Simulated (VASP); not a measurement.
# MgS in VASP: work function with LDA

Aim: the work function of MgS with LDA.

Everything below comes from runs of VASP 6.6.1. Logs are shortened: lines on timing, memory, paths and dates and some standing lists are left out, and cuts for length are marked.

## 1. The slab as given

The cell holds a slab with vacuum, 12 atoms: a = 3.619 Å, b = 3.619 Å, c = 26.795 Å, α = 90.00°, β = 90.00°, γ = 90.00°.

The cell was built by a generator and needn't be a form met in nature.

## 2. Work function, LDA

INCAR

```
SYSTEM = MgS
PREC     = Accurate       ! precision mode
ENCUT    = 520            ! plane-wave cutoff, eV
EDIFF    = 1E-7           ! SCF threshold, eV
ISMEAR   = 0              ! smearing method
SIGMA    = 0.03           ! smearing width, eV
LREAL    = .FALSE.        ! projectors in reciprocal space
LASPH    = .TRUE.         ! aspherical terms in the spheres
NELM     = 100            ! most SCF steps
ALGO     = Normal         ! electronic algorithm
ISIF     = 2              ! what is computed and relaxed
LWAVE    = .FALSE.        ! write WAVECAR
LCHARG   = .TRUE.         ! write CHGCAR
LDIPOL   = .TRUE.       
IDIPOL   = 3            
DIPOL    = 0.5 0.5 0.500
LVHAR    = .TRUE.       
LVACPOTAV= .TRUE.       
KPAR     = 4
```

KPOINTS

```
regular mesh
0
G
  7 7 1
  0 0 0
```

POSCAR

```
MgS                                     
1.0
    3.6188452300      0.0000000000      0.0000000000
    0.0000000000      3.6188452300      0.0000000000
    0.0000000000      0.0000000000     26.7945500000
  Mg              S             
     6     6
Direct
     0.0000000000000000    0.0000000000000000    0.2653966981495879
     0.5000000000000000    0.5000000000000000    0.3546312193123684
     0.0000000000000000    0.0000000000000000    0.4531043951988236
     0.5000000000000000    0.5000000000000000    0.5468956048011763
     0.0000000000000000    0.0000000000000000    0.6453687806876315
     0.5000000000000000    0.5000000000000000    0.7346033018504120
     0.5000000000000000    0.5000000000000000    0.2582774869135501
     0.0000000000000000    0.0000000000000000    0.3577145054942595
     0.5000000000000000    0.5000000000000000    0.4516444300360957
     0.0000000000000000    0.0000000000000000    0.5483555699639043
     0.5000000000000000    0.5000000000000000    0.6422854945057407
     0.0000000000000000    0.0000000000000000    0.7417225130864499
```

Potentials or basis: VASP PAW LDA potentials, release 64 (Mg, S).

The run is started by

```bash
$ cat potpaw_LDA.64/Mg/POTCAR potpaw_LDA.64/S/POTCAR > POTCAR
$ mpirun -np 4 vasp_std > vasp.out
```

OUTCAR:

```text
SYSTEM = MgS
   PREC = Accurate
   ENCUT = 520
   EDIFF = 1E-7
   ISMEAR = 0
   LREAL = .FALSE.
   LASPH = .TRUE.
   NELM = 100
   ISIF = 2

 ion  position               nearest neighbor table
   1  0.000  0.000  0.265-   8 2.47   7 2.57   7 2.57   7 2.57   7 2.57   2 3.50   2 3.50   2 3.50
                             2 3.50
   2  0.500  0.500  0.355-   8 2.56   8 2.56   8 2.56   8 2.56   7 2.58   9 2.60   1 3.50   1 3.50
                             1 3.50   1 3.50
   3  0.000  0.000  0.453-  10 2.55   8 2.56   9 2.56   9 2.56   9 2.56   9 2.56   4 3.59   4 3.59
                             4 3.59   4 3.59
   4  0.500  0.500  0.547-   9 2.55  11 2.56  10 2.56  10 2.56  10 2.56  10 2.56   3 3.59   3 3.59
                             3 3.59   3 3.59
   5  0.000  0.000  0.645-  11 2.56  11 2.56  11 2.56  11 2.56  12 2.58  10 2.60   6 3.50   6 3.50
                             6 3.50   6 3.50
   6  0.500  0.500  0.735-  11 2.47  12 2.57  12 2.57  12 2.57  12 2.57   5 3.50   5 3.50   5 3.50
                             5 3.50
   7  0.500  0.500  0.258-   1 2.57   1 2.57   1 2.57   1 2.57   2 2.58
   8  0.000  0.000  0.358-   1 2.47   3 2.56   2 2.56   2 2.56   2 2.56   2 2.56
   9  0.500  0.500  0.452-   4 2.55   3 2.56   3 2.56   3 2.56   3 2.56   2 2.60
  10  0.000  0.000  0.548-   3 2.55   4 2.56   4 2.56   4 2.56   4 2.56   5 2.60
  11  0.500  0.500  0.642-   6 2.47   4 2.56   5 2.56   5 2.56   5 2.56   5 2.56
  12  0.000  0.000  0.742-   6 2.57   6 2.57   6 2.57   6 2.57   5 2.58

  LATTYP: Found a simple tetragonal cell.
 ALAT       =     3.6188452300
 C/A-ratio  =     7.4041713025

  Lattice vectors:

 A1 = (   3.6188452300,   0.0000000000,   0.0000000000)
 A2 = (   0.0000000000,   3.6188452300,   0.0000000000)
 A3 = (   0.0000000000,   0.0000000000,  26.7945500000)

Analysis of symmetry for initial positions (statically):
=====================================================================
 Subroutine PRICEL returns:
 Original cell was already a primitive cell.

 Routine SETGRP: Setting up the symmetry group for a
 simple tetragonal supercell.

 Subroutine GETGRP returns: Found 16 space group operations
 (whereof  8 operations were pure point group operations)
 out of a pool of 16 trial point group operations.

The static configuration has the point symmetry C_4v.
 The point group associated with its full space group is D_4h.

Analysis of symmetry for dynamics (positions and initial velocities):
=====================================================================
 Subroutine PRICEL returns:
 Original cell was already a primitive cell.

 Routine SETGRP: Setting up the symmetry group for a
 simple tetragonal supercell.

 Subroutine GETGRP returns: Found 16 space group operations
 (whereof  8 operations were pure point group operations)
 out of a pool of 16 trial point group operations.

The dynamic configuration has the point symmetry C_4v.
 The point group associated with its full space group is D_4h.

 Subroutine INISYM returns: Found 16 space group operations
 (whereof  8 operations are pure point group operations),
 and found     1 'primitive' translations

----------------------------------------------------------------------------------------

                                     Primitive cell

  volume of cell :     350.9025

  direct lattice vectors                    reciprocal lattice vectors
     3.618845230  0.000000000  0.000000000     0.276331243  0.000000000  0.000000000
     0.000000000  3.618845230  0.000000000     0.000000000  0.276331243  0.000000000
     0.000000000  0.000000000 26.794550000     0.000000000  0.000000000  0.037321022

  length of vectors
     3.618845230  3.618845230 26.794550000     0.276331243  0.276331243  0.037321022

  position of ions in fractional coordinates (direct lattice)
     0.000000000  0.000000000  0.265396698
     0.500000000  0.500000000  0.354631219
     0.000000000  0.000000000  0.453104395
     0.500000000  0.500000000  0.546895605
     0.000000000  0.000000000  0.645368781
     0.500000000  0.500000000  0.734603302
     0.500000000  0.500000000  0.258277487
     0.000000000  0.000000000  0.357714505
     0.500000000  0.500000000  0.451644430
     0.000000000  0.000000000  0.548355570
     0.500000000  0.500000000  0.642285495
     0.000000000  0.000000000  0.741722513

  ion indices of the primitive-cell ions
   primitive index   ion index
                 1           1
                 2           2
                 3           3
                 4           4
                 5           5
                 6           6
                 7           7
                 8           8
                 9           9
                10          10
                11          11
                12          12

----------------------------------------------------------------------------------------

 KPOINTS: regular mesh

Automatic generation of k-mesh.
 Grid dimensions read from file:
 generate k-points for:    7    7    1

 Generating k-lattice:

  Cartesian coordinates                     Fractional coordinates (reciprocal lattice)
     0.039475892  0.000000000  0.000000000     0.142857143  0.000000000  0.000000000
     0.000000000  0.039475892  0.000000000     0.000000000  0.142857143  0.000000000
     0.000000000  0.000000000  0.037321022     0.000000000  0.000000000  1.000000000

  Length of vectors
     0.039475892  0.039475892  0.037321022

  Shift w.r.t. Gamma in fractional coordinates (k-lattice)
     0.000000000  0.000000000  0.000000000

 Subroutine IBZKPT returns following result:
 ===========================================

 Found     10 irreducible k-points:

 Following reciprocal coordinates:
            Coordinates               Weight
  0.000000  0.000000  0.000000      1.000000
  0.142857  0.000000  0.000000      4.000000
  0.285714  0.000000  0.000000      4.000000
  0.428571  0.000000  0.000000      4.000000
  0.142857  0.142857  0.000000      4.000000
  0.285714  0.142857  0.000000      8.000000
  0.428571  0.142857  0.000000      8.000000
  0.285714  0.285714  0.000000      4.000000
  0.428571  0.285714  0.000000      8.000000
  0.428571  0.428571  0.000000      4.000000
   k-points           NKPTS =     10   k-points in BZ     NKDIM =     10   number of bands    NBANDS=     31
   number of dos      NEDOS =    301   number of ions     NIONS =     12
   total plane-waves  NPLWV = 156800
   dimension x,y,z NGX =    28 NGY =   28 NGZ =  200
   dimension x,y,z NGXF=    56 NGYF=   56 NGZF=  400
   ions per type =               6   6
   NGX,Y,Z   is equivalent  to a cutoff of  12.86, 12.86, 12.41 a.u.
   NGXF,Y,Z  is equivalent  to a cutoff of  25.73, 25.73, 24.82 a.u.
 SYSTEM =  MgS
   PREC   = accura    normal or accurate (medium, high low for compatibility)
   ISTART =      0    job   : 0-new  1-cont  2-samecut
   ICHARG =      2    charge: 1-file 2-atom 10-const
   ISPIN  =      1    spin polarized calculation?
   LNONCOLLINEAR =      F non collinear calculations
   LSORBIT =      F    spin-orbit coupling
   LASPH  =      T    aspherical Exc in radial PAW
   ENCUT  =  520.0 eV  38.22 Ry    6.18 a.u.   6.73  6.73 49.82*2*pi/ulx,y,z
   NELM   =    100;   NELMIN=  2; NELMDL= -5     # of ELM steps
   EDIFF  = 0.1E-06   stopping-criterion for ELM
   LREAL  =      F    real-space projection
   EDIFFG = 0.1E-05   stopping-criterion for IOM
   NSW    =      0    number of steps for IOM
   IBRION =     -1    ionic relax: 0-MD 1-quasi-New 2-CG
   NFREE  =      0    steps in history (QN), initial steepest desc. (CG)
   ISIF   =      2    stress and relaxation
   ISYM   =      2    0-nonsym 1-usesym 2-fastsym
   POTIM  = 0.5000    time-step for ionic-motion
   TEBEG  =    0.0;   TEEND  =   0.0 temperature during run
   PSTRESS=    0.0 pullay stress
   NELECT =      48.0000    total number of electrons
   NUPDOWN=      -1.0000    fix difference up-down
   EMIN   =  10.00;   EMAX   =-10.00  energy-range for DOS
   EFERMI =   0.00;   METHOD = LEGACY
   ISMEAR =     0;   SIGMA  =   0.03  broadening in eV -4-tet -1-fermi 0-gaus
   EFERMI_NEDOS =   21; number of points for ismear=-14 and -15
   IALGO  =     38    algorithm
   IMIX   =      4    mixing-type and parameters
     AMIX     =   0.40;   BMIX     =  1.00
     AMIX_MAG =   1.60;   BMIX_MAG =  1.00
  volume/ion in A,a.u.               =      29.24       197.33
  Fermi-wavevector in a.u.,A,eV,Ry     =   0.843516  1.594013  9.680796  0.711518
  Thomas-Fermi vector in A             =   1.958396
   LORBIT       =      0    0 simple, 1 ext, 2 COOP (PROOUT), +10 PAW based schemes
   GGA     = CA    functional components
   LHFCALC =     F    Hartree Fock is set to
   AEXX    =    0.0000 exact exchange contribution
   IVDW    =     0    specifies the selected vdW correction
   LEPSILON=     F    determine dielectric tensor
   LRPA    =     F    only Hartree local field effects (RPA)
 non-spin polarized calculation
 Gauss-broadening in eV      SIGMA  =   0.03
  energy-cutoff  :      520.00
  volume of cell :      350.90
 maximum number of plane-waves:      9487
 NGX is ok and might be reduce to    28
   NGX = 13   NGY = 13   NGZ = 99

 dipolmoment           0.000000      0.000000     -0.000000 electrons x Angstroem

 number of electron      47.9999997 magnetization

 dipolmoment           0.000000      0.000000      0.000000 electrons x Angstroem

 Free energy of the ion-electron system (eV)
  ---------------------------------------------------
  ext. energy  EPLUGINS =         0.00000000
  ---------------------------------------------------
  free energy    TOTEN  =       -56.58604155 eV

  energy without entropy =      -56.58604155  energy(sigma->0) =      -56.58604155

 E-fermi :   0.0114     XC(G=0):  -6.3777

 val. band max:       -0.1175696439   @ k =   0.0000   0.0000   0.0000
 cond. band min:       2.7676272135   @ k =   0.4286   0.4286   0.0000
 fundamental gap:      2.8851968574
 Fermi energy:         0.0114170021

 k-point     1 :       0.0000    0.0000    0.0000
  band No.  band energies     occupation
      1     -12.8621      2.00000
      2     -12.6283      2.00000
      3     -12.1591      2.00000
      4     -11.7154      2.00000
      5     -11.3952      2.00000
      6     -11.1482      2.00000
[... 23 lines left out ...]
     30       4.5180      0.00000
     31       4.6958      0.00000

 k-point     2 :       0.1429    0.0000    0.0000
  band No.  band energies     occupation
      1     -12.7212      2.00000
      2     -12.4981      2.00000
      3     -12.0460      2.00000
      4     -11.6220      2.00000
      5     -11.3319      2.00000
      6     -11.1185      2.00000
[... 264 lines left out ...]
 k-point    10 :       0.4286    0.4286    0.0000
  band No.  band energies     occupation
      1     -11.2245      2.00000
      2     -11.2098      2.00000
      3     -11.0640      2.00000
      4     -11.0125      2.00000
      5     -10.7210      2.00000
      6     -10.7207      2.00000
[... 23 lines left out ...]
     30       4.4878      0.00000
     31       4.5586      0.00000

------------------------ aborting loop because EDIFF is reached ----------------------------------------

  FORCE on cell =-STRESS in cart. coord.  units (eV):
  Direction    XX          YY          ZZ          XY          YZ          ZX
  --------------------------------------------------------------------------------------
  -------------------------------------------------------------------------------------
  Total       -2.7517091     -2.7517091     -0.1682313      0.0000000      0.0000000     -0.0000000
  in kB      -12.5639622    -12.5639622     -0.7681234      0.0000000      0.0000000     -0.0000000
  external PRESSURE =      -8.6320159 kB  Pullay stress =       0.0000000 kB

 VOLUME and BASIS-vectors are now :
 -----------------------------------------------------------------------------
  energy-cutoff  :      520.00
  volume of cell :      350.90
      direct lattice vectors                 reciprocal lattice vectors
     3.618845230  0.000000000  0.000000000     0.276331243  0.000000000  0.000000000
     0.000000000  3.618845230  0.000000000     0.000000000  0.276331243  0.000000000
     0.000000000  0.000000000 26.794550000     0.000000000  0.000000000  0.037321022

 POSITION                                       TOTAL-FORCE (eV/Angst)
 -----------------------------------------------------------------------------------
      0.00000      0.00000      7.11119         0.000000      0.000000      0.002876
      1.80942      1.80942      9.50218         0.000000      0.000000     -0.000194
      0.00000      0.00000     12.14073         0.000000     -0.000000      0.001778
      1.80942      1.80942     14.65382         0.000000      0.000000     -0.001778
      0.00000      0.00000     17.29237         0.000000     -0.000000      0.000194
      1.80942      1.80942     19.68336         0.000000     -0.000000     -0.002876
      1.80942      1.80942      6.92043         0.000000      0.000000      0.004068
      0.00000      0.00000      9.58480         0.000000     -0.000000      0.001886
      1.80942      1.80942     12.10161         0.000000     -0.000000      0.002278
      0.00000      0.00000     14.69294        -0.000000     -0.000000     -0.002278
      1.80942      1.80942     17.20975         0.000000      0.000000     -0.001886
      0.00000      0.00000     19.87412         0.000000     -0.000000     -0.004068
 -----------------------------------------------------------------------------------
    total drift:                               -0.000000      0.000000      0.000000

  FREE ENERGIE OF THE ION-ELECTRON SYSTEM (eV)
  ---------------------------------------------------
  free  energy   TOTEN  =       -56.5860415499 eV

  energy  without entropy=      -56.5860415499  energy(sigma->0) =      -56.58604155

 vacuum level on the upper side and lower side of the slab         5.513         5.513
```

Run time: 84 s. Hardware: 4 MPI ranks of Intel Xeon Platinum 8259CL at 2.50GHz (Skylake/Cascade Lake), shared host; peak memory 0.36 GiB.

Results:

```
Free energy                            : -56.5860 eV
Largest force                          : 0.004 eV/Å
Band gap on the k mesh                 : 2.89 eV, indirect (least direct gap 2.99 eV)
Ionisation potential of the upper face : 5.63 eV
```

Forces in eV/Å, atoms in the order of the input:
```
Mg   0.000  0.000  0.003
Mg   0.000  0.000  0.000
Mg   0.000  0.000  0.002
Mg   0.000  0.000 -0.002
Mg   0.000  0.000  0.000
Mg   0.000  0.000 -0.003
S    0.000  0.000  0.004
S    0.000  0.000  0.002
S    0.000  0.000  0.002
S    0.000  0.000 -0.002
S    0.000  0.000 -0.002
S    0.000  0.000 -0.004
```
